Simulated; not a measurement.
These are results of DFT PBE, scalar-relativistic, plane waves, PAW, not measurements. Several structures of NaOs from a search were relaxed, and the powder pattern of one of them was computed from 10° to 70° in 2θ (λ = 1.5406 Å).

Cu Kα1 powder pattern (kinematic, no thermal factors).
| 2θ (°) | relative intensity |
| --- | --- |
| 17.98 | 39 |
| 27.11 | 4 |
| 32.20 | 18 |
| 35.95 | 100 |
| 36.42 | 4 |
| 41.54 | 83 |
| 44.21 | 43 |
| 45.21 | 44 |
| 45.99 | 10 |
| 48.09 | 13 |
| 48.47 | 35 |
| 52.63 | 3 |
| 55.91 | 6 |
| 56.41 | 20 |
| 58.57 | 4 |
| 64.31 | 14 |
| 65.08 | 15 |
| 65.23 | 2 |
| 65.70 | 14 |
| 66.31 | 5 |
| 67.38 | 5 |

Question: Which structure gives it?
A.

```cif
data_structure
_symmetry_space_group_name_H-M 'P4/nmm:1'
_symmetry_Int_Tables_number 129
_cell_length_a 2.8948
_cell_length_b 2.8948
_cell_length_c 9.8596
_cell_angle_alpha 90.000
_cell_angle_beta 90.000
_cell_angle_gamma 90.000
_cell_volume 82.62
loop_
_atom_site_label
_atom_site_type_symbol
_atom_site_symmetry_multiplicity
_atom_site_Wyckoff_symbol
_atom_site_fract_x
_atom_site_fract_y
_atom_site_fract_z
_atom_site_occupancy
Na1 Na 2 c 0.00000 0.50000 0.82296 1
Os1 Os 2 c 0.00000 0.50000 0.42411 1
```

B.

```cif
data_structure
_symmetry_space_group_name_H-M 'P3m1'
_symmetry_Int_Tables_number 156
_cell_length_a 2.7673
_cell_length_b 2.7673
_cell_length_c 16.0393
_cell_angle_alpha 90.000
_cell_angle_beta 90.000
_cell_angle_gamma 120.000
_cell_volume 106.37
loop_
_atom_site_label
_atom_site_type_symbol
_atom_site_symmetry_multiplicity
_atom_site_Wyckoff_symbol
_atom_site_fract_x
_atom_site_fract_y
_atom_site_fract_z
_atom_site_occupancy
Na1 Na 1 b 0.33333 0.66667 0.99222 1
Na2 Na 1 a 0.00000 0.00000 0.52269 1
Na3 Na 1 b 0.33333 0.66667 0.31700 1
Os1 Os 1 a 0.00000 0.00000 0.81959 1
Os2 Os 1 b 0.33333 0.66667 0.69283 1
Os3 Os 1 a 0.00000 0.00000 0.15566 1
```

C.

```cif
data_structure
_symmetry_space_group_name_H-M 'P2_1/m'
_symmetry_Int_Tables_number 11
_cell_length_a 5.2718
_cell_length_b 4.0435
_cell_length_c 9.3718
_cell_angle_alpha 90.000
_cell_angle_beta 90.098
_cell_angle_gamma 90.000
_cell_volume 199.77
loop_
_atom_site_label
_atom_site_type_symbol
_atom_site_symmetry_multiplicity
_atom_site_Wyckoff_symbol
_atom_site_fract_x
_atom_site_fract_y
_atom_site_fract_z
_atom_site_occupancy
Na1 Na 2 e 0.62442 0.25000 0.72934 1
Na2 Na 2 e 0.12093 0.75000 0.66084 1
Os1 Os 2 e 0.62504 0.25000 0.04678 1
Os2 Os 2 e 0.12561 0.25000 0.04164 1
```

D.

```cif
data_structure
_symmetry_space_group_name_H-M 'Pmmn:1'
_symmetry_Int_Tables_number 59
_cell_length_a 2.7291
_cell_length_b 3.8762
_cell_length_c 8.4198
_cell_angle_alpha 90.000
_cell_angle_beta 90.000
_cell_angle_gamma 90.000
_cell_volume 89.07
loop_
_atom_site_label
_atom_site_type_symbol
_atom_site_symmetry_multiplicity
_atom_site_Wyckoff_symbol
_atom_site_fract_x
_atom_site_fract_y
_atom_site_fract_z
_atom_site_occupancy
Na1 Na 2 b 0.50000 0.00000 0.18822 1
Os1 Os 2 b 0.50000 0.00000 0.55434 1
```

Answer: A. Its strongest line, at 2θ = 35.95°, has d = λ/(2 sin θ) = 2.496 Å and is the (1 0 2) reflection of the conventional P4/nmm cell with a = 2.895 Å, c = 9.860 Å. The others have their strongest lines at 10.5° (Pmmn); 11.0° (P3m1); 18.9° (P2_1/m). In energy it lies 107 meV/atom above the lowest of those shown.

These are computed cells and needn't be stable.

Run times: 4 of the runs behind this (PBE cell relaxation; inputs of 4 to 8 atoms) took 26 to 51 s of wall time each, on 1 to 4 threads of Intel Xeon 6975P-C (Granite Rapids). Launch command of the longest: `dft run input.yaml --threads 1 --pin off --max-ram 2560MiB --backend cpu --events-out ev --progress --plain --runs-dir out`. The hosts were shared, so the times are rough. The program was a development build.
